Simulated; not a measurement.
**CsCl: a single-point run**

The task is a single-point run on CsCl. The structure is shown as the input types it. The cell is built on a prototype (wurtzite) and needn't be the phase found in nature.

Computed with an electronic-structure code (density functional or hybrid calculation with the settings of its input, plane waves, unless a step's input says otherwise).

4 further runs of the same task are left out: 2 for a known fault of the program, 2 that didn't finish.

### Step 1. The structure to begin with

It takes space group P6_3/mmc (No. 194, hexagonal). Conventional cell: a = 5.939 Å, b = 5.939 Å, c = 6.954 Å, α = 90.00°, β = 90.00°, γ = 120.00°. Cs (site symmetry -6m2) is surrounded by 5 Cl at 3.43 to 3.48 Å. Cl (site symmetry -6m2) has 5 Cs at 3.43 to 3.48 Å as nearest neighbours.

As a file:

```cif
data_structure
_symmetry_space_group_name_H-M 'P 1'
_symmetry_Int_Tables_number 1
_cell_length_a 5.9388
_cell_length_b 5.9388
_cell_length_c 6.9544
_cell_angle_alpha 90.000
_cell_angle_beta 90.000
_cell_angle_gamma 120.000
_cell_volume 212.42
loop_
_atom_site_label
_atom_site_type_symbol
_atom_site_fract_x
_atom_site_fract_y
_atom_site_fract_z
_atom_site_occupancy
Cs1 Cs 0.33333 0.66667 0.93749 1
Cs2 Cs 0.66667 0.33333 0.43749 1
Cl1 Cl 0.33333 0.66667 0.43751 1
Cl2 Cl 0.66667 0.33333 0.93751 1
```

### Step 2. The run

Input file input.yaml:

```yaml
crystal:
  lattice:
    - [5.9387843758, 0.0, 0.0]
    - [-2.9693921879, 5.143138137, 0.0]
    - [0.0, 0.0, 6.954406673]
  atoms:
    - { symbol: Cs, position: [0.3333333333, 0.6666666667, -0.0625055315] }
    - { symbol: Cs, position: [0.6666666667, 0.3333333333, 0.4374944685] }
    - { symbol: Cl, position: [0.3333333333, 0.6666666667, 0.4375055315] }
    - { symbol: Cl, position: [0.6666666667, 0.3333333333, 0.9375055315] }
kpoints:
  mp_grid: { grid: [2, 4, 6] }
hamiltonian:
  xc: hse06
scf:
  occupations: { method: fixed }
  n_extra_bands: 5
output:
  forces: true
  stress: true
  eigenvalues: true
```

Command:

```bash
$ dft run input.yaml --threads 4 --pin off --max-ram 3686MiB --backend cpu --events-out ev --progress --plain --runs-dir out
```

What happens when this is run?

The run converged and reported no error, with warnings (slots ram shed, stress exchange threshold loose, stress scf threshold loose). Its log warns: «the atoms were moved onto the symmetric positions of the space group found under crystal.symmetry.tolerance 1.0e-5 (fractional; no operation is sought that the atoms ...»

In the input, kpoints.mp_grid.grid is [2, 4, 6]. Unequal divisions along equivalent axes break the crystal's symmetry in the sampling.

Run again and compare: set kpoints.mp_grid.grid to [5, 5, 5].

Run times: of two timed runs behind this (inputs of 4 atoms), the shorter took 4.6 s of wall time and the longer 85 s, on 4 threads (processor not recorded). The program was a development build.
